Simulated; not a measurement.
Input and command of a calculation (plane waves; scalar-relativistic PAW potentials unless the input names others):

```yaml
crystal:
  lattice:
    - [2.7116159997, 0.0, 0.0]
    - [-1.3558079998, 2.348328341, 0.0]
    - [0.0, 0.0, 19.8839143671]
  atoms:
    - { symbol: Rh, position: [0.0, 0.0, 3.75151e-05] }
    - { symbol: Rh, position: [0.3333333333, 0.6666666667, 0.1110707445] }
    - { symbol: Rh, position: [0.6666666667, 0.3333333333, 0.2219411526] }
    - { symbol: Rh, position: [0.3333333333, 0.6666666667, 0.3333718568] }
    - { symbol: Rh, position: [0.6666666667, 0.3333333333, 0.4448597314] }
    - { symbol: Rh, position: [0.3333333333, 0.6666666667, 0.5553384166] }
    - { symbol: Rh, position: [0.0, 0.0, 0.6665225412] }
    - { symbol: Rh, position: [0.3333333333, 0.6666666667, 0.7780374468] }
    - { symbol: Rh, position: [0.6666666667, 0.3333333333, 0.8888205951] }
basis:
  ecutwfc: 420
kpoints:
  mp_grid: { grid: [18, 18, 3] }
hamiltonian:
  xc: pbe
scf:
  occupations: { method: gaussian, width: 0.1 }
  conv_thr: 60
  max_iter: 50
output:
  forces: true
  eigenvalues: true
  stress: true
```

```bash
dft run input.yaml --threads 1 --pin off --max-ram 2560MiB --backend cpu --events-out ev --progress --plain --runs-dir out
```

**Question.** What is wrong with this input?

**Answer.** The program refuses it, because of a keyword of another program (scf.conv_thr: not typed → 60). Without that key it is accepted.

Abridged log:
```
Error: YAML parse error: error: line 24 column 3: unknown field `conv_thr`, expected one of max_iter, algorithm, n_extra_bands, self_checks, convergence, lower_state_search, omitted_lower_state_checks, lower_solution_reach, mixing, occupations, eigensolver, initial_density, exx
  --> <input>:24:3
   |
22 | scf:
23 |   occupations: { method: gaussian, width: 0.1 }
24 |   conv_thr: 60
   |   ^ unknown field `conv_thr`, expected one of max_iter, algorithm, n_extra_bands, self_checks, convergence, lower_state_search, omitted_lower_state_checks, lower_solution_reach, mixing, occupations, eigensolver, initial_density, exx
25 |   max_iter: 50
26 | output:
   |
```